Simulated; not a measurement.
InGa3N4 as one 8-atom ordering on the zincblende lattice: a band-structure calculation in a plane-wave code (PBE). The cell was relaxed beforehand with r2SCAN.

```yaml
crystal:
  lattice:
    - [-2.3146268659, 2.3146268659, 4.6006013586]
    - [2.3146268659, -2.3146268659, 4.6006013586]
    - [2.3146268659, 2.3146268659, -4.6006013586]
  atoms:
    - { symbol: Ga, position: [0.75, 0.25, 0.5] }
    - { symbol: "N", position: [0.135361689, 0.5996843389, 0.0] }
    - { symbol: Ga, position: [0.5, 0.5, 0.0] }
    - { symbol: "N", position: [0.864638311, 0.864638311, 0.46432265] }
    - { symbol: Ga, position: [0.25, 0.75, 0.5] }
    - { symbol: "N", position: [0.5996843389, 0.135361689, 0.0] }
    - { symbol: In, position: [0.0, 0.0, 0.0] }
    - { symbol: "N", position: [0.4003156611, 0.4003156611, 0.53567735] }
kpoints:
  mp_grid: { grid: [8, 8, 8] }
  band_path:
    path:
      - [[0.0, 0.0, 0.0], [1.205635709667e-17, -1.205635709667e-17, 0.5], [0.25, 0.25, 0.25], [2.612546117439e-18, 0.5, -2.612546117439e-18], [0.0, 0.0, 0.0], [0.5, 0.5, -0.5], [0.3132809195463, 0.6867190804537, -0.3132809195463]]
      - [[-0.3132809195463, 0.3132809195463, 0.3132809195463], [0.0, 0.0, 0.0]]
      - [[1.205635709667e-17, -1.205635709667e-17, 0.5], [-0.1265618390927, 0.1265618390927, 0.5]]
      - [[0.5, 0.5, -0.1265618390927], [0.5, 0.5, -0.5]]
    npoints: 10
hamiltonian:
  xc: pbe
scf:
  occupations: { method: fermi_dirac, width: 0.02 }
  n_extra_bands: 6
output:
  forces: true
  stress: true
  eigenvalues: true
```

Some lines of the output have been replaced by numbered gaps.
```
Functional definition: PBE
Crystal: 8 atoms, lattice volume = 98.591 Å³
Basis set: ecut = 420 eV, 1975 PW (Γ)
Bands: 42, of which v1, the nominal top of the filled ones, is band 36 counted from 1 (35 counted from 0)
[1]
NSCF: frozen V_eff on 94 k-points
SCF converged after 6 iterations
Free energy (F): -18485.053731 eV
[2]
--- Forces (eV/Å), atoms counted from 1 ---
  atom   1  Ga      0.00000      0.00000      0.00000
  atom   2  N       0.01412    -0.01412      0.00605
  atom   3  Ga      0.00000      0.00000      0.00000
  atom   4  N       0.01412      0.01412    -0.00605
  atom   5  Ga      0.00000      0.00000      0.00000
  atom   6  N     -0.01412      0.01412      0.00605
  atom   7  In      0.00000      0.00000      0.00000
  atom   8  N     -0.01412    -0.01412    -0.00605
--- Stress (GPa, compression-positive) ---
[3]
--- Band table (eV; the first three rows and the last of 59) ---
[4]
```

The rows of the band table are 0: (0, 0, 0) = Γ, 1: (0, 0, 1/8), 2: (0, 0, 1/4), 58: (-1/2, -1/2, -1/2) = M.

Q: Fill in the blanks. They hold the Fermi energy and the band table, the stress, the symmetry found.

A:
```
[1]
Symmetry: 8 space group operations
Space group: I-42m (ITA 121)
[2]
Fermi energy:    10.286602 eV
[3]
        5.499754       0.000000       0.000000
        0.000000       5.499754       0.000000
        0.000000       0.000000       5.516989
  P = ⅓ Tr σ = 5.5055 GPa (55.055 kbar)
[4]
  k-point 0: bands = […, 6.3577, 7.2332, 7.2332, 9.6741, 9.7699, 9.7699, 10.7849, 13.0456, 15.7848, 15.7848, …]
  k-point 1: bands = […, 7.0108, 7.2488, 7.4935, 8.6648, 9.4760, 9.7261, 11.7634, 13.5520, 15.7991, 15.9407, …]
  k-point 2: bands = […, 7.1754, 7.5514, 8.1314, 8.1783, 8.8033, 9.5758, 13.0046, 14.4916, 15.6724, 15.8309, …]
  k-point 58: bands = […, 7.1305, 7.5594, 8.0243, 8.0243, 8.6822, 8.6822, 13.1046, 13.1046, 13.5785, 13.8979, …]
```
Only the leading digits can be foreseen; the rest is this run's record.

With PBE the gap is 1.01 eV and direct, at Γ. Edges are sought over the mesh and the listed points. The mean pressure is +5.51 GPa (compression positive), so PBE would enlarge the cell's volume. The largest force is 0.02 eV/Å.

Run as `dft run input.yaml --threads 4 --pin off --max-ram 6451MiB --backend cpu --events-out ev --progress --plain --runs-dir out`. Wall time 15 s on 4 threads of Arm Neoverse V1 (shared host), load about 0.8 per core; peak host memory 0.55 GiB.

The calculation is spin-unpolarised, and the structure need not be a phase that has been made.

No spin-orbit coupling is included; it can move band edges with weight on the heavy atoms by tenths of an eV.
